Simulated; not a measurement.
Zn started on a Ga site in wurtzite GaN, 96 atoms, charge −1

All numbers come from an electronic-structure code (PAW, plane waves, no spin–orbit coupling) at the single k point (¼, ¼, ¼) without its symmetry partners. The atoms were relaxed with PBEsol in a fixed cell; other functionals are single points on those atoms unless said otherwise. The valence top and gap of the host come from its small cell on a dense mesh, with the band extrema sought between the mesh points, lined up by the mean potential, PBEsol gap 1.87 eV, HSE06 gap 3.19 eV, r²SCAN gap 2.35 eV. The charge correction uses an assumed dielectric constant of 9.5.

Relaxed structure:

```cif
data_structure
_symmetry_space_group_name_H-M 'P 1'
_symmetry_Int_Tables_number 1
_cell_length_a 9.5482
_cell_length_b 11.0254
_cell_length_c 10.3712
_cell_angle_alpha 90.000
_cell_angle_beta 90.000
_cell_angle_gamma 90.000
_cell_volume 1091.81
loop_
_atom_site_label
_atom_site_type_symbol
_atom_site_fract_x
_atom_site_fract_y
_atom_site_fract_z
_atom_site_occupancy
Ga1 Ga 0.16659 0.08380 0.25004 1
Ga2 Ga 0.16655 0.08386 0.74917 1
Ga3 Ga 0.99975 0.33412 0.25031 1
Ga4 Ga 0.99975 0.33394 0.74890 1
Ga5 Ga 0.49976 0.08364 0.24984 1
Ga6 Ga 0.49976 0.08394 0.74882 1
Ga7 Ga 0.33320 0.33362 0.25096 1
Ga8 Ga 0.33441 0.33422 0.74925 1
Ga9 Ga 0.16665 0.58335 0.24979 1
Ga10 Ga 0.16687 0.58324 0.74886 1
Ga11 Ga 0.99975 0.83339 0.24968 1
Ga12 Ga 0.99975 0.83327 0.74948 1
Ga13 Ga 0.83292 0.08380 0.25004 1
Ga14 Ga 0.83296 0.08385 0.74916 1
Ga15 Ga 0.66632 0.33362 0.25096 1
Ga16 Ga 0.66509 0.33421 0.74923 1
Ga17 Ga 0.49976 0.58346 0.25094 1
Ga18 Ga 0.49974 0.58224 0.74917 1
Ga19 Ga 0.33299 0.83325 0.24997 1
Ga20 Ga 0.33315 0.83331 0.74915 1
Ga21 Ga 0.83286 0.58335 0.24978 1
Ga22 Ga 0.83264 0.58325 0.74885 1
Ga23 Ga 0.66651 0.83325 0.24996 1
Ga24 Ga 0.66634 0.83330 0.74915 1
Ga25 Ga 0.99981 0.16757 0.49886 1
Ga26 Ga 0.99981 0.16714 0.99959 1
Ga27 Ga 0.33290 0.16826 0.49871 1
Ga28 Ga 0.33311 0.16691 0.99960 1
Ga29 Ga 0.16817 0.41597 0.49879 1
Ga30 Ga 0.16649 0.41675 0.99958 1
Ga31 Ga 0.99981 0.66600 0.49932 1
Ga32 Ga 0.99981 0.66648 0.99948 1
Ga33 Ga 0.66674 0.16828 0.49870 1
Ga34 Ga 0.66653 0.16691 0.99959 1
Ga35 Ga 0.49981 0.41687 0.99909 1
Ga36 Ga 0.33469 0.66642 0.49877 1
Ga37 Ga 0.33319 0.66687 0.99960 1
Ga38 Ga 0.16605 0.91685 0.49952 1
Ga39 Ga 0.16646 0.91692 0.99956 1
Ga40 Ga 0.83142 0.41595 0.49878 1
Ga41 Ga 0.83313 0.41675 0.99956 1
Ga42 Ga 0.66495 0.66639 0.49876 1
Ga43 Ga 0.66644 0.66686 0.99959 1
Ga44 Ga 0.49981 0.91704 0.49906 1
Ga45 Ga 0.49981 0.91698 0.99952 1
Ga46 Ga 0.83355 0.91684 0.49952 1
Ga47 Ga 0.83316 0.91692 0.99955 1
N1 N 0.99980 0.16709 0.18786 1
N2 N 0.99980 0.16694 0.68764 1
N3 N 0.33319 0.16630 0.18731 1
N4 N 0.33292 0.16673 0.68778 1
N5 N 0.16614 0.41715 0.18723 1
N6 N 0.16650 0.41678 0.68783 1
N7 N 0.99981 0.66690 0.18773 1
N8 N 0.99981 0.66678 0.68784 1
N9 N 0.66642 0.16630 0.18731 1
N10 N 0.66669 0.16672 0.68776 1
N11 N 0.49981 0.41691 0.18717 1
N12 N 0.49979 0.41689 0.69435 1
N13 N 0.33261 0.66712 0.18730 1
N14 N 0.33314 0.66715 0.68779 1
N15 N 0.16633 0.91693 0.18775 1
N16 N 0.16623 0.91685 0.68807 1
N17 N 0.83347 0.41715 0.18721 1
N18 N 0.83311 0.41680 0.68783 1
N19 N 0.66700 0.66712 0.18728 1
N20 N 0.66646 0.66714 0.68778 1
N21 N 0.49980 0.91663 0.18781 1
N22 N 0.49980 0.91688 0.68771 1
N23 N 0.83328 0.91693 0.18775 1
N24 N 0.83337 0.91683 0.68807 1
N25 N 0.16560 0.08262 0.43801 1
N26 N 0.16614 0.08340 0.93768 1
N27 N 0.99970 0.33408 0.43811 1
N28 N 0.99972 0.33348 0.93743 1
N29 N 0.49973 0.08341 0.43792 1
N30 N 0.49972 0.08342 0.93742 1
N31 N 0.32798 0.33072 0.43564 1
N32 N 0.33234 0.33309 0.93857 1
N33 N 0.16650 0.58363 0.43790 1
N34 N 0.16637 0.58356 0.93741 1
N35 N 0.99971 0.83281 0.43791 1
N36 N 0.99972 0.83335 0.93789 1
N37 N 0.83384 0.08262 0.43801 1
N38 N 0.83331 0.08340 0.93767 1
N39 N 0.67142 0.33074 0.43564 1
N40 N 0.66709 0.33309 0.93856 1
N41 N 0.49971 0.58911 0.43566 1
N42 N 0.49972 0.58435 0.93853 1
N43 N 0.33224 0.83452 0.43800 1
N44 N 0.33296 0.83377 0.93765 1
N45 N 0.83296 0.58362 0.43789 1
N46 N 0.83308 0.58356 0.93740 1
N47 N 0.66719 0.83451 0.43799 1
N48 N 0.66647 0.83376 0.93765 1
Zn1 Zn 0.49979 0.41691 0.50013 1
```

Chemical potentials μ are those of reference phases of the elements at zero temperature by the same functional (the usual solids, diamond for C, grey Sn, and the molecules H2, N2, O2, F2, Cl2, Br2 and S8).

| functional | E(defect) − E(host) − Σ nμ + q·E_VBM (eV) | monopole (eV) | alignment (eV) | formation energy at E_F = VBM (eV) | moment (μB) | wall time, shared host |
| --- | --- | --- | --- | --- | --- | --- |
| PBEsol | 2.51 | 0.21 | 0.01 | 2.73 | 0 (no spin) | 9.5 s on NVIDIA GB300 (relaxation) |
| HSE06 | 3.26 | 0.21 | 0.02 | 3.49 | 0 (no spin) | 61 s on NVIDIA GB300 |
| r²SCAN | 2.66 | 0.21 | 0.02 | 2.89 | 0 (no spin) | 7.6 s on NVIDIA GB300 |

HSE06 one-electron levels near the gap (the ten most localised at most), from the host's valence top, not corrected for the charge's images:

```tsv
level (eV)	spin	filling	atoms sharing it	element of the atom with most weight
-0.28	both	2.00	13.4	N
-0.10	both	2.00	28.9	spread
-0.01	both	2.00	25.2	N
```

r²SCAN one-electron levels near the gap (the ten most localised at most), from the host's valence top, not corrected for the charge's images:

```csv
level (eV),spin,filling,atoms sharing it,element of the atom with most weight
-0.20,both,2.00,11.9,N
-0.05,both,2.00,23.1,N
0.04,both,2.00,19.9,N
```

All elements are taken at their own reference at once; growth conditions shift these energies, within the limits that competing phases set.

One k point and a cell of this size can leave errors of several tenths of an eV in such numbers.
